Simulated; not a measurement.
An input for a plane-wave PAW code:

```yaml
crystal:
  lattice:
    - [6.7854560316, 0.0, 0.0]
    - [-3.3927280158, 5.8763772997, 0.0]
    - [0.0, 0.0, 3.628061751]
  atoms:
    - { symbol: Zr, position: [0.592, 0.0, 0.5] }
    - { symbol: Zr, position: [0.0, 0.592, 0.5] }
    - { symbol: Zr, position: [0.408, 0.408, 0.5] }
    - { symbol: Ru, position: [0.3333333333, 0.6666666667, 0.0] }
    - { symbol: Ru, position: [0.6666666667, 0.3333333333, 0.0] }
    - { symbol: Ru, position: [0.0, 0.0, 0.5] }
    - { symbol: Si, position: [0.248, 0.0, 0.0] }
    - { symbol: Si, position: [0.0, 0.248, 0.0] }
    - { symbol: Si, position: [0.752, 0.752, 0.0] }
basis:
  ecutwfc: 420
  ecutrho_ratio: 4
kpoints:
  mp_grid: { grid: [4, 4, 6] }
hamiltonian:
  xc: pbe
scf:
  occupations: { method: gaussian, width: 0.05 }
output:
  forces: true
  stress: true
  eigenvalues: true
relax:
  f_tol: 0.01
  max_steps: 60
  cell: { stress_tol: 0.04 }
```

Launched as:
```sh
dft run input.yaml --threads 8 --pin off --max-ram 12288MiB --backend cpu --events-out ev --progress --plain --runs-dir out
```

The compound is reported in the structure type of the start.

Output, machine lines left out:

```
Pseudopotentials: kind: paw
Pseudopotential: Zr, paw, valence charge 12, recommended cutoff 420 eV (normal), Zr.paw
Pseudopotential: Ru, paw, valence charge 16, recommended cutoff 420 eV (normal), Ru.paw
Pseudopotential: Si, paw, valence charge 4, recommended cutoff 420 eV (normal), Si.paw
Crystal: 9 atoms, lattice volume = 144.665 Å³
Basis set: ecut = 420 eV, 2809 PW (Γ), exchange–correlation on 96×96×50 points (8 copies of the dense FFT grid, shifted against one another)
Bands: 58, of which v1, the nominal top of the filled ones, is band 48 counted from 1 (47 counted from 0)
Symmetry: 12 space group operations
Space group: P-62m (ITA 189), of the structure as read, at distance tolerance 5.2e-5 Å
k-points: 16 of 96 (time reversal used)
Initial density: superposition of atomic densities (neutral atoms: chi_scale 0, normalization atom), corrected by the library's trained network
Initial wavefunctions: pseudopotential atomic-orbital guess
Functional: x = pbe(κ = 0.804, μ = 0.21951), c = pbe(β = 0.06672)
```

```
SCF iter   1: F=—  HF=-32101.405545 eV  |F-HF|=—  |Δ(HF+E_count)|=         —  Δρ=5.53e-3  dr2=6.35e-2
SCF iter   2: F=—  HF=-32101.400201 eV  |F-HF|=—  |Δ(HF+E_count)|=   5.34e-3  Δρ=2.70e-3  dr2=1.69e-2
SCF iter   3: F=—  HF=-32101.397708 eV  |F-HF|=—  |Δ(HF+E_count)|=   2.49e-3  Δρ=5.30e-4  dr2=1.00e-3
SCF iter   4: F=—  HF=-32101.397578 eV  |F-HF|=—  |Δ(HF+E_count)|=   1.30e-4  Δρ=1.18e-4  dr2=4.58e-5
SCF iter   5: F=—  HF=-32101.397562 eV  |F-HF|=—  |Δ(HF+E_count)|=   1.54e-5  Δρ=3.28e-5  dr2=2.15e-6
SCF iter   6: F=—  HF=-32101.397562 eV  |F-HF|=—  |Δ(HF+E_count)|=   3.17e-7  Δρ=8.57e-6  dr2=1.58e-7
SCF iter   7: F=-32101.397562 eV  HF=-32101.397562 eV  |F-HF|=7.24e-9  |Δ(HF+E_count)|=   1.51e-8  Δρ=2.48e-6  dr2=1.27e-8
SCF 1 converged in 7 iterations: F = -32101.397562 eV  dr2 = 1.27e-8
relax step   1: F+E_penalty+E_count = -32101.39756188 eV  Δ(F+E_penalty+E_count) = +0.000e0 eV  max|allowed force component| = 3.202e-1 eV/Å  Δτ_max = 0.0000 Å  P = +4.175 GPa  Ω = 144.665 Å³  (7 SCF iters, dr2 threshold 1.00e-7 eV, accepted)
SCF iter   1: F=—  HF=-32101.447656 eV  |F-HF|=—  |Δ(HF+E_count)|=         —  Δρ=8.84e-3  dr2=2.11e-1
...
SCF 2 converged in 6 iterations: F = -32101.420872 eV  dr2 = 2.72e-7
SCF 3 converged in 6 iterations: F = -32101.472648 eV  dr2 = 6.64e-8
SCF 4 converged in 6 iterations: F = -32101.481054 eV  dr2 = 3.89e-9
SCF 5 converged in 6 iterations: F = -32101.482156 eV  dr2 = 1.25e-9
SCF 6 converged in 6 iterations: F = -32101.482180 eV  dr2 = 1.55e-10
SCF 7 converged in 6 iterations: F = -32101.482212 eV  dr2 = 2.25e-11
...
SCF iter   7: F=-32101.483188 eV  HF=-32101.483188 eV  |F-HF|=7.28e-12  |Δ(HF+E_count)|=  7.28e-12  Δρ=4.52e-9  dr2=5.50e-14
SCF iter   8: F=-32101.483188 eV  HF=-32101.483188 eV  |F-HF|=3.64e-12  |Δ(HF+E_count)|=  3.64e-12  Δρ=1.09e-9  dr2=1.91e-15
SCF iter   9: F=-32101.483188 eV  HF=-32101.483188 eV  |F-HF|=3.64e-12  |Δ(HF+E_count)|=  3.64e-12  Δρ=3.68e-10  dr2=2.17e-16
SCF 8 converged in 9 iterations: F = -32101.483188 eV  dr2 = 2.17e-16
```

```
SCF converged after 9 iterations
Free energy (F): -32101.483188 eV
E sigma→0 (E₀):  -32101.479801 eV
Entropy (-TS):   -0.006775 eV (-0.753 meV/atom)
Fermi energy:    15.989248 eV
--- Per-component energies (eV) ---
  E_band       = -586.160694
  E_kinetic    = 2681.257977
  E_local      = -7410.696051  (includes V_loc(G=0)·N_el)
  E_nonlocal   = 1344.734774
  E_hartree    = 2578.209682
  E_xc         = -1230.030608
  E_vxc        = -1441.357623  (∫ρ·V_xc dr)
  E_paw        = -20784.014835  (= ΣΔE_a)
  E_vpaw       = -916.518669  (= ΣTr[D̂ρ^β])
  E_aug_tail   = -0.000466  (compensation charges beyond the density's cutoff)
  E_ewald      = -9280.936886
  E_smearing   = -0.006775  (= −TS)
--- Forces (eV/Å), atoms counted from 1 ---
  atom   1  Zr     0.00006401     0.00000000     0.00000000
  atom   2  Zr    -0.00003201     0.00005544     0.00000000
  atom   3  Zr    -0.00003201    -0.00005544     0.00000000
  atom   4  Ru     0.00000000     0.00000000     0.00000000
  atom   5  Ru     0.00000000     0.00000000     0.00000000
  atom   6  Ru     0.00000000     0.00000000     0.00000000
  atom   7  Si    -0.00030810     0.00000000     0.00000000
  atom   8  Si     0.00015405    -0.00026682     0.00000000
  atom   9  Si     0.00015405     0.00026682     0.00000000
--- Stress (GPa, compression-positive) ---
        0.000817       0.000000       0.000000
        0.000000       0.000817       0.000000
        0.000000       0.000000       0.014218
  P = ⅓ Tr σ = 0.0053 GPa (0.053 kbar)
--- Relaxed structure (7 steps of the walk, 7 accepted, 1 SCFs on fresh bases) ---
  F+E_penalty+E_count = -32101.48318824 eV   max|allowed force component| = 3.081e-4 eV/Å   (the final SCF, on the basis selected at the relaxed cell)
  cell:  # Å, volume = 147.7506 Å³
    - [6.73243, 0.00000, 0.0]
    - [-3.36622, 5.83046, 0.0]
    - [0.0, 0.0, 3.76404]
  atoms:
    - { symbol: Zr, position: [0.59024, 0.00000, 0.50000] }
    - { symbol: Zr, position: [0.00000, 0.59024, 0.50000] }
    - { symbol: Zr, position: [0.40976, 0.40976, 0.50000] }
    - { symbol: Ru, position: [0.33333, 0.66667, 0.0] }
    - { symbol: Ru, position: [0.66667, 0.33333, 0.0] }
    - { symbol: Ru, position: [0.00000, 0.00000, 0.50000] }
    - { symbol: Si, position: [0.24820, 0.00000, 0.0] }
    - { symbol: Si, position: [0.0, 0.24820, 0.0] }
    - { symbol: Si, position: [0.75180, 0.75180, 0.0] }
```

In short (PBE): final volume 16.42 Å³/atom, energy lowered by 9.5 meV/atom, pressure 0.0 GPa, gap on the mesh zero (metallic).

Total energies depend on the potentials used, so only differences within one code and one set of settings carry meaning.

Run time: the PBE cell relaxation behind this (9 atoms in its input) took 30 s on 8 threads (processor not recorded). The program was a development build.
